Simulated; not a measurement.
Relaxed sheet of Te$_{2}$W (a trial structure of the 1H type), cell area A = 10.670 Å²:

```
W Te
1.0
     3.51010    0.00000    0.00000
    -1.75505    3.03983    0.00000
     0.00000    0.00000   32.00000
W Te
1 2
Direct
  0.00000 0.00000 0.50000
  0.33333 0.66667 0.55700
  0.33333 0.66667 0.44300
```

All numbers below come from DFT PBE+D3(BJ), scalar-relativistic, plane waves, PAW. Settings: cutoff 420 eV, Γ-centred mesh 12×12×1 on the computed 3-atom cell, Gaussian smearing of 0.02 eV; no spin polarisation. The sheet is isolated along c (Coulomb cut-off).

Under strain along x with y held, atoms relaxed, stress positive in compression; ΔE is the free energy at this smearing, of which the stress is the derivative:

```csv
strain (%),σxx (N/m),σyy (N/m),ΔE (meV/cell),thickness (Å)
-2,2.098,0.253,13.41,3.675
+2,-1.759,-0.310,12.16,3.619
```

Question: Which in-plane elastic constants follow from the stresses?

Answer: Central differences over Δε = 0.04 give C11 = 96.4 N/m from the stress along the strain and C12 = 14.1 N/m from the stress across it. The sheet is hexagonal, so C22 = C11: Poisson's ratio is C12/C11 = 0.15, Young's modulus (C11² − C12²)/C11 = 94 N/m and the shear modulus (C11 − C12)/2 = 41.2 N/m.

Question: Do the energies agree?

Answer: The second difference [ΔE(−ε) + ΔE(+ε)]/(A·ε²) = (13.41 + 12.16) meV/(10.670 Å² × 0.0004) × 16.02 N/m per eV/Å² = 96.0 N/m should equal C11 = 96.4 N/m; they differ by 0.5 %, so the two routes agree. The stress in compression and in tension differ in size because of the third-order constants.

Question: The unstrained thickness between the outer atoms is 3.648 Å. How does it respond?

Answer: d ln t/dε = (3.619 − 3.675)/(3.648 × 0.04) = -0.38: the sheet thins as it is stretched, as its bonds turn towards the plane.

Question: The gap on the k mesh is 1.255 eV at −2 %, 1.197 eV unstrained and 1.084 eV at +2 %. What is its slope?

Answer: On the stretched side -56 meV a percent, on the compressed side -29 meV a percent. The slopes differ in sign or size, which suggests that different band extrema set the gap on the two sides.

An atom lies near a switch of its D3 coefficient C6 between reference coordination numbers, so the dispersion energy changes steeply there and can make or shift the minimum.

The sheet resists in-plane stretching through its network of covalent W–Te bonds, and couples only weakly to the transverse direction because part of the strain is taken up by a change in thickness. The thinning is smaller than rigid, merely tilting bonds would give, so the bonds must also lengthen on average under tension.

The gap narrows from compression to tension, as expected for a trigonal-prismatic d² sheet whose band edges are largely W 5d states hybridised with Te 5p: stretching weakens the overlap that separates them. The unequal slopes may reflect a change of band extremum, but uniaxial strain also moves the extrema away from the zone corner, where a fixed mesh can miss them. Spin-orbit coupling, strong in tungsten, would split the valence edge there and probably lower the gap.

The positive stiffness shows resistance to these small strains only, and does not place this semiconducting form below the distorted octahedral 1T′ structure, the known ground state of the WTe₂ monolayer.

Wall-clock times with 3 atoms in the input, where recorded: PBE+D3(BJ) cell relaxation, 48 s on 2 threads of Intel Xeon at 2.5 GHz (Skylake/Cascade Lake); PBE+D3(BJ) relaxation (3 runs), 97 s to 2.1 min each on one thread of Intel Xeon 6975P-C (Granite Rapids). Launch command of the longest: `dft run input.yaml --threads 1 --pin off --max-ram 2560MiB --backend cpu --events-out ev --progress --plain --runs-dir out`. This isn't a like-for-like benchmark. The hosts were shared with other jobs. The program was a development build.
